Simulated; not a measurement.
# (0001) superlattice of 2 and 10 atomic planes of GaN and AlN, in-plane a of AlN, 12 atoms, part 2 of 2

PAW.

## (7) Variant: cutoff 480 eV, functional PBE

in.yaml reads:

```yaml
crystal:
  lattice:
    - [3.113816, 0.000000, 0.000000]
    - [-1.556908, 2.696644, 0.000000]
    - [0.000000, 0.000000, 15.318202]
  atoms:
    - { symbol: Ga, position: [0.692395, 0.338175, 0.170324] }
    - { symbol: Al, position: [0.678342, 0.346592, 0.511613] }
    - { symbol: Al, position: [0.662644, 0.330066, 0.839776] }
    - { symbol: Al, position: [0.343261, 0.668349, 0.343405] }
    - { symbol: Al, position: [0.357802, 0.678735, 0.673619] }
    - { symbol: Al, position: [0.351080, 0.672687, 0.002074] }
    - { symbol: N, position: [0.340733, 0.666974, 0.127151] }
    - { symbol: N, position: [0.326589, 0.647645, 0.467416] }
    - { symbol: N, position: [0.330566, 0.645428, 0.798236] }
    - { symbol: N, position: [0.677793, 0.339052, 0.299912] }
    - { symbol: N, position: [0.653351, 0.323415, 0.636191] }
    - { symbol: N, position: [0.653661, 0.316013, 0.965453] }
kpoints:
  mp_grid: { grid: [4, 4, 1] }
basis: { ecutwfc: 480 }
hamiltonian:
  xc: pbe
scf:
  occupations: { method: fermi_dirac, width: 0.01 }
  max_iter: 90
output:
  forces: true
  eigenvalues: true
  stress: true
```

Started as:

```bash
$ dft run in.yaml --threads 8 --pin off --max-ram 13300MiB --runs-dir r --events-out ev --progress --plain
```

Output, cut to the lines that bear on the results:

```text
Pseudopotentials: kind: paw
Functional definition: PBE
[...]
Crystal: 12 atoms, lattice volume = 128.625 Å³
Basis set: ecut = 480 eV, 3115 PW (Γ), exchange–correlation on 48×48×240 points (8 copies of the dense FFT grid, shifted against one another)
Bands: 41, of which v1, the nominal top of the filled ones, is band 29 counted from 1 (28 counted from 0)
Symmetry: 1 space group operations
Space group: P1 (ITA 1), of the structure as read, at distance tolerance 5.0e-5 Å
k-points: 10 of 16 (time reversal used)
[...]
SCF iter   1: F=—  HF=-8788.693245 eV  |F-HF|=—  |Δ(HF+E_count)|=         —  Δρ=2.04e-3  dr2=2.26e-2  ethr=1.77e-3  ⟨swp⟩=6.7  Hψ=1987  notcnv=0  defer=7
[...]
SCF iter   8: F=-8788.688097 eV  HF=-8788.688097 eV  |F-HF|=1.55e-9  |Δ(HF+E_count)|=   1.43e-8  Δρ=1.51e-6  dr2=4.21e-9  ethr=1.72e-10  ⟨swp⟩=9.4  Hψ=1528  notcnv=0
[...]
SCF converged after 8 iterations
Free energy (F): -8788.688097 eV
[...]
E sigma→0 (E₀):  -8788.688097 eV
Fermi energy:    9.615683 eV
[...]
--- Forces (eV/Å), atoms counted from 1 ---
  atom   1  Ga    -0.79849777    -0.24144842     0.66073868
  atom   2  Al    -0.14539419    -0.93538324    -0.89696169
  atom   3  Al     0.48820307    -0.60199493    -0.13314935
  atom   4  Al    -0.05517537     0.06509706    -0.98626778
  atom   5  Al    -1.00738734    -0.89314842     0.67583689
  atom   6  Al    -0.70403425    -0.95453552     0.82317352
  atom   7  N      0.74511680     0.24198540    -0.58503697
  atom   8  N      0.13616399     0.92441544     0.90192745
[...]
--- Stress (GPa, compression-positive) ---
        5.174231      -1.242288      -1.013968
       -1.242248       5.095639      -1.587024
       -1.013955      -1.587083      -1.596569
  P = ⅓ Tr σ = 2.8911 GPa (28.911 kbar)
--- Band table (eV; the first three rows and the last of 10) ---
[...]
```

It took 0.4 s on 8 threads of AMD EPYC 9R45, shared host; peak memory 0.6 GiB.

Against the first run: forces by 0.033 eV/Å rms; pressure +3.89 GPa; frontier spacing 2.98 eV (base 2.92). Total energies of different functionals, charges or dispersion terms don't compare.

## (8) Variant: smearing width 0.001 eV, density threshold 1e-09 eV

in.yaml: that of step 7 with these lines changed.

```diff
@@ -20,8 +20,8 @@
   mp_grid: { grid: [4, 4, 1] }
-basis: { ecutwfc: 480 }
 hamiltonian:
-  xc: pbe
+  xc: pbesol
 scf:
-  occupations: { method: fermi_dirac, width: 0.01 }
-  max_iter: 90
+  occupations: { method: fermi_dirac, width: 0.001 }
+  max_iter: 60
+  convergence: { dr2_threshold: 1e-09 }
 output:
```

Started as:

```bash
$ dft run in.yaml --threads 8 --pin off --max-ram 13300MiB --runs-dir r --events-out ev --progress --plain
```

Output, cut to the lines that bear on the results:

```text
[... 2 set-up lines as earlier in the session ...]
[...]
Crystal: 12 atoms, lattice volume = 128.625 Å³
Basis set: ecut = 420 eV, 2487 PW (Γ), exchange–correlation on 48×48×216 points (8 copies of the dense FFT grid, shifted against one another)
Bands: 41, of which v1, the nominal top of the filled ones, is band 29 counted from 1 (28 counted from 0)
[... 2 set-up lines as earlier in the session ...]
k-points: 10 of 16 (time reversal used)
[...]
SCF iter   1: F=—  HF=-8652.162856 eV  |F-HF|=—  |Δ(HF+E_count)|=         —  Δρ=9.74e-3  dr2=1.44e-1  ethr=1.77e-3  ⟨swp⟩=6.8  Hψ=1906  notcnv=0  defer=14
[...]
SCF iter  10: F=-8652.120833 eV  HF=-8652.120833 eV  |F-HF|=3.09e-11  |Δ(HF+E_count)|=  2.24e-10  Δρ=2.05e-7  dr2=6.92e-11  ethr=1.72e-12  ⟨swp⟩=9.6  Hψ=1418  notcnv=0
[...]
SCF converged after 10 iterations
Free energy (F): -8652.120833 eV
[...]
E sigma→0 (E₀):  -8652.120833 eV
Fermi energy:    9.467615 eV
[...]
--- Forces (eV/Å), atoms counted from 1 ---
  atom   1  Ga    -0.78208549    -0.23592129     0.63703299
  atom   2  Al    -0.14426707    -0.92781302    -0.89107239
  atom   3  Al     0.48445966    -0.59730966    -0.13558315
  atom   4  Al    -0.05476905     0.06481355    -0.99866072
  atom   5  Al    -0.99940366    -0.88628187     0.67201691
  atom   6  Al    -0.69814304    -0.94748542     0.81914778
  atom   7  N      0.72619701     0.23689420    -0.43843877
  atom   8  N      0.13533932     0.91582840     0.89733002
[...]
--- Stress (GPa, compression-positive) ---
        1.272290      -1.258082      -0.991648
       -1.258057       1.216367      -1.578335
       -0.991639      -1.578374      -5.488225
  P = ⅓ Tr σ = -0.9999 GPa (-9.999 kbar)
--- Band table (eV; the first three rows and the last of 10) ---
[...]
```

It took 0.4 s on 8 threads of AMD EPYC 9R45, shared host; peak memory 0.56 GiB.

Against the first run: energy 0.0 meV/atom; forces by 0.000 eV/Å rms; pressure 0.00 GPa; frontier spacing 2.92 eV (base 2.92).

## (9) What came out

What follows sums up all 2 parts.

| settings | status | cycles | time | energy from base (meV/atom) | forces from base (eV/Å rms) | filled to empty level on the mesh (eV) |
| --- | --- | --- | --- | --- | --- | --- |
| base | converged | 8 | 0.5 s (8 CPU threads) | 0 | 0 | 2.92 |
| density cutoff ratio 8, starting moment 8 μB | converged | 16 | 1 s (8 CPU threads) | 0.0 | 0.000 | 2.92 |
| at most 4 cycles | not converged | - | 0.4 s (8 CPU threads) | - | - | - |
| occupations fixed, density cutoff ratio 8, mixing beta 1.0 | converged | 7 | 0.4 s (8 CPU threads) | 0.0 | 0.000 | 2.92 |
| k points 3×3×3, smearing width 0.5 eV | converged, settings too loose | 8 | 0.5 s (8 CPU threads) | +50.5 | 0.040 | - |
| cutoff 480 eV, functional PBE | converged | 8 | 0.4 s (8 CPU threads) | - | 0.033 | 2.98 |
| smearing width 0.001 eV, density threshold 1e-09 eV | converged | 10 | 0.4 s (8 CPU threads) | 0.0 | 0.000 | 2.92 |

Among these variants the forces move most with k points 3×3×3, smearing width 0.5 eV (0.040 eV/Å rms). 1 of 6 variants gave no result: at most 4 cycles (not converged).
